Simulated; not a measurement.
## Settings compared: Al2HgSe4

The input file (plane waves):

```yaml
crystal:
  lattice:
    - [0.05377791, 5.6228863, 0.11652816]
    - [5.63446839, 0.05377791, -0.00965358]
    - [2.85320468, 2.72870401, -5.2861913]
  atoms:
    - { symbol: Al, position: [0.754347, 0.253798, 0.493099] }
    - { symbol: Hg, position: [0.002067, 0.000103, 0.004646] }
    - { symbol: Se, position: [0.40335, 0.413529, 0.72367] }
    - { symbol: Se, position: [0.582326, 0.124274, 0.277957] }
    - { symbol: Se, position: [0.86762, 0.866856, 0.721551] }
    - { symbol: Se, position: [0.133703, 0.605061, 0.276205] }
    - { symbol: Al, position: [0.506431, 0.494357, 0.990021] }
kpoints:
  mp_grid: { grid: [4, 4, 4], shift: [0.5, 0.5, 0.5] }
magnetization:
  spin_polarized: false
scf:
  occupations: { method: fermi_dirac }
hamiltonian:
  pseudopotentials: { kind: paw }
  xc: r2scan
basis:
  ecutwfc: 500
output:
  forces: true
  stress: true
  eigenvalues: true
```

Run with:

```bash
dft run input.yaml --threads 1 --pin off --max-ram 2560MiB --backend cpu --events-out ev --progress --plain --runs-dir out
```

Origin of the cell: a known structure type with other elements, at an estimated volume, so it need not be a known compound.

The smearing width isn't typed, so it takes its default of 0.1 eV.

Output of this run (shortened):

```
Pseudopotentials: kind: paw
Pseudopotential: Al, paw, valence charge 3, recommended cutoff 500 eV (meta_gga), Al.paw
Pseudopotential: Hg, paw, valence charge 20, recommended cutoff 500 eV (meta_gga), Hg.paw
Pseudopotential: Se, paw, valence charge 16, recommended cutoff 500 eV (meta_gga), Se.paw
Functional definition: r2SCAN
  exchange = r2scan_x(k0 = k0, k1 = k1, a1 = a1)
  correlation = r2scan_c
Crystal: 7 atoms, lattice volume = 169.082 Å³
Basis set: ecut = 500 eV, 4289 PW (Γ), exchange–correlation on 180×180×200 points (64 copies of the dense FFT grid, shifted against one another)
Bands: 54, of which v1, the nominal top of the filled ones, is band 45 counted from 1 (44 counted from 0)
Symmetry: 1 space group operations
[… 11 lines left out …]
Initial density: superposition of atomic densities (neutral atoms: chi_scale 0, normalization atom), corrected by the library's trained network
Functional: x = r2scan, c = r2scan; τ floored in thin density (d = 2e-4 eV/Å³)
SCF iter   1: F=—  HF=-36826.514742 eV  Δρ=5.35e-3  dr2=7.14e-2  dr2_τ=5.53e-2
SCF iter   2: F=—  HF=-36826.583529 eV  Δρ=2.85e-3  dr2=1.82e-2  dr2_τ=9.16e-4  defer=94
SCF iter   3: F=—  HF=-36826.581371 eV  Δρ=8.64e-4  dr2=1.36e-3  dr2_τ=3.72e-5  defer=62
SCF iter   4: F=—  HF=-36826.581327 eV  Δρ=2.83e-4  dr2=9.64e-5  dr2_τ=7.43e-6  defer=62
SCF iter   5: F=—  HF=-36826.581279 eV  Δρ=8.67e-5  dr2=1.40e-5  dr2_τ=1.70e-6  defer=62
SCF iter   6: F=—  HF=-36826.581283 eV  Δρ=1.87e-5  dr2=7.43e-7  dr2_τ=4.16e-8  defer=62
SCF iter   7: F=-36826.581284 eV  HF=-36826.581284 eV  Δρ=5.22e-6  dr2=5.95e-8  dr2_τ=1.33e-9
SCF 1 converged in 7 iterations: F = -36826.581284 eV  dr2 = 5.95e-8
SCF converged after 7 iterations
Free energy (F): -36826.581284 eV
Harris-Foulkes:  -36826.581284 eV  (|F-HF|=1.24e-8)
Internal energy: -36826.581283 eV  (E = F + TS)
E sigma→0 (E₀):  -36826.581283 eV
Entropy (-TS):   -0.000001 eV (-0.000 meV/atom)
Fermi energy:    8.129119 eV
--- Per-component energies (eV) ---
  E_band       = -2126.963850
  E_kinetic    = 1132.885830
  E_local      = -13987.124036  (includes V_loc(G=0)·N_el)
  E_nonlocal   = -2289.225995
  E_hartree    = 6694.281709
  E_xc         = -678.622709
  E_vxc        = -779.986703  (∫ρ·V_xc dr)
  E_paw        = -18615.945777  (= ΣΔE_a)
  E_vpaw       = 364.562056  (= ΣTr[D̂ρ^β])
  E_aug_tail   = -0.000457  (compensation charges beyond the density's cutoff)
  E_vtau       = 43.354012  (kinetic-family band-sum trace: ∫τ·v_τ [+ j·A + Jᵃ·Aᵃ] dr)
  E_ewald      = -9075.501624
  E_core_change = -7.328225  (= ΣΔE_core)
  E_smearing   = -0.000001  (= −TS)
  Σ components = -36826.581284   (vs F -36826.581284, Δ=0.00e0)
--- Forces (eV/Å), atoms counted from 1 ---
  atom   1  Al     0.663643    -0.183637     0.156558
  atom   2  Hg     0.347554    -0.364682     0.427849
  atom   3  Se    -0.362636    -0.688556     0.727793
  atom   4  Se    -0.400002     0.037624    -0.260447
  atom   5  Se    -0.534604     0.565761    -0.302440
  atom   6  Se    -0.918833     0.762675    -0.281159
  atom   7  Al     1.204875    -0.129185    -0.468163
  max |Σ_I F_I| component: 8.30e-6 eV/Å
--- Stress (GPa, compression-positive) ---
        5.060649      -1.126741       1.057299
       -1.126742       5.558106      -3.978848
        1.057306      -3.978853       5.019840
  P = ⅓ Tr σ = 5.2129 GPa (52.129 kbar)
```

The same input was run again with these changes:

1. `basis.xc_grid` default → 2; `kpoints.mp_grid.grid` [4, 4, 4] → [1, 1, 1]
2. `basis.ecutwfc` 500 → "450 eV"; `basis.ecutrho_ratio` default → 8
3. `total_charge` default → -4; `scf.max_iter` default → 100

| run | end | SCF iterations | P (GPa) | max force component (eV/Å) | moment (μB) | ΔE(σ→0) (meV/atom) |
| --- | --- | --- | --- | --- | --- | --- |
| base | converged | 7 | 5.21 | 1.205 | – | 0 |
| 1 | converged | 8 | 8.55 | 1.224 | – | 315.59 |
| 2 | converged | 7 | 5.21 | 1.205 | – | 0.49 |
| 3 | converged | 13 | – | 2.129 | – | – |

Energies are compared only where functional, datasets, charge and starting cell are the same.

Not properties of the system: run 1 (too coarse or loose: `kpoints.mp_grid.grid` = [1, 1, 1]), run 3 (a charge that the system can't hold).

Caveats of the base run: no spin-orbit coupling, though heavy elements are present.

Run 2: the cutoff lies below the datasets' advice.
Run 3: charged cell with a uniform background, whose pressure depends on convention; the k mesh is coarse if the cell is a metal.

The base run ran for 40 s on 1 thread of Intel(R) Xeon(R) Platinum 8488C (Sapphire Rapids), on a shared host, peak memory 0.96 GiB, from the program's own first density.
